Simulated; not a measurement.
**Ba₂Br: competing structures**

Method: DFT PBE, scalar-relativistic, plane waves, PAW. Settings: cutoff 420 eV, Γ-centred meshes spaced at most about 0.3 Å⁻¹, and about 0.25 Å⁻¹ or finer for metals (2π included), Gaussian smearing. No spin polarisation.

The zero of energy is the elements' standard structures at the same level; no fitted shifts are applied. The references include crystalline Br.

These are static total energies at zero pressure. The comparison covers the computed candidates alone. In R-3m, P4/mmm, Fm-3m an odd number of electrons in the primitive cell allows no gap without spin; a larger cell or a magnetic state could open one. A magnetic state wasn't ruled out in cells without spin, among them R-3m, P4/mmm, Fm-3m. The reference form of Br is held partly by dispersion forces, which this level lacks.

Invented guesses were relaxed alike, and ends that match in structure were merged. ΔE counts from the first row. Coordination counts Br atoms around Ba (those within 1.25 times the shortest such distance or 1.15 times the sum of covalent radii; a slash parts the counts of unlike sites). The ends were matched against large subsets of the Crystallography Open Database and the Materials Project, so a missing match doesn't prove that a structure is unreported.

```
#                              reached from                   type and space group  atoms  Å³/atom  coordination  ΔE (meV/atom)  gap on mesh (eV)  in databases
1         anti-cadmium chloride type (R-3m)  anti-cadmium chloride, R-3m (No. 166)      3     48.6          Ba 3              0              0.00      no match
2  Cu2Sb type (P4/nmm), changed on relaxing                       P4/mmm (No. 123)      3     48.4        Ba 2/4             12              0.00      no match
3                               random cell         anti-fluorite, Fm-3m (No. 225)      3     43.0          Ba 4            247              0.00      no match
```

The lowest: Space group R-3m (No. 166), trigonal, a = 4.472 Å, c = 25.229 Å. Ba has 3 Br at 3.48 Å and 9 Ba at 4.47–4.56 Å; Br has 6 Ba at 3.48 Å. Its energy over the elements is −1.01 eV/atom. It lies below the elements, which doesn't yet make it stable against other compounds or structures. An observed structure of this formula, if there is one, may be missing.

```cif
data_structure
_symmetry_space_group_name_H-M 'R-3m:H'
_symmetry_Int_Tables_number 166
_cell_length_a 4.4724
_cell_length_b 4.4724
_cell_length_c 25.2286
_cell_angle_alpha 90.000
_cell_angle_beta 90.000
_cell_angle_gamma 120.000
_cell_volume 437.03
loop_
_atom_site_label
_atom_site_type_symbol
_atom_site_symmetry_multiplicity
_atom_site_Wyckoff_symbol
_atom_site_fract_x
_atom_site_fract_y
_atom_site_fract_z
_atom_site_occupancy
Ba1 Ba 6 c 0.66667 0.33333 0.09222 1
Br1 Br 3 a 0.00000 0.00000 0.00000 1
```

The second: Space group P4/mmm (No. 123), tetragonal, a = 4.714 Å, c = 6.538 Å. Ba on its first site is surrounded by 4 Br at 3.33 Å and 12 Ba at 4.67–4.71 Å; Ba on its second site has 2 Br at 3.27 Å and 12 Ba at 4.67–4.71 Å; Br is surrounded by 6 Ba at 3.27–3.33 Å. Counting Br atoms around Ba, the first has Ba 3 and the second has Ba 2/4. Cells relaxed within their symmetry can be saddle points.

```
Ba Br
1.0
     4.71356    0.00000    0.00000
     0.00000    4.71356    0.00000
     0.00000    0.00000    6.53777
Ba Br
2 1
Direct
  0.00000 0.00000 0.00000
  0.50000 0.50000 0.50000
  0.50000 0.50000 0.00000
```

Some candidate types were left out of the draw beforehand, so a known form may be missing.
